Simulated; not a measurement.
## Single point on HfC

Cell: generated HfC in the wurtzite structure, strained and with atoms displaced, one atom being moved towards a neighbour.

Level of theory: PBE (full-potential LAPW, scalar-relativistic, cores by Dirac's equation, point nuclei). Occupations are Fermi–Dirac at 0.15 eV on a coarse k-mesh, 3×3×1 Γ-centred; the results hold for that mesh. For a metal, stress, forces and moments on so few k-points can be far from the converged ones. The run is spin-unpolarised.

Extended XYZ with forces in eV/Å (pressure in GPa):

```xyz
4
Lattice="3.6937 0.0678 -0.0624 -1.7882 3.0144 -0.0408 -0.1019 -0.1358 6.0495" Properties=species:S:1:pos:R:3:forces:R:3 pbc="T T T" pressure=4.21
Hf    0.7882    3.0091    1.3760    0.1466   -1.8359   -0.1522
Hf    2.5972    1.8950    4.3495    0.0320    7.1100    3.0595
C     0.8222    3.2247    3.6278   -0.0292   -7.3182   -2.2540
C     2.5697    1.7762    6.7144   -0.1493    2.0441   -0.6533
```

Stress xx yy zz yz xz xy in GPa, positive in compression: -12.57 21.56 3.64 9.90 1.05 -2.02.
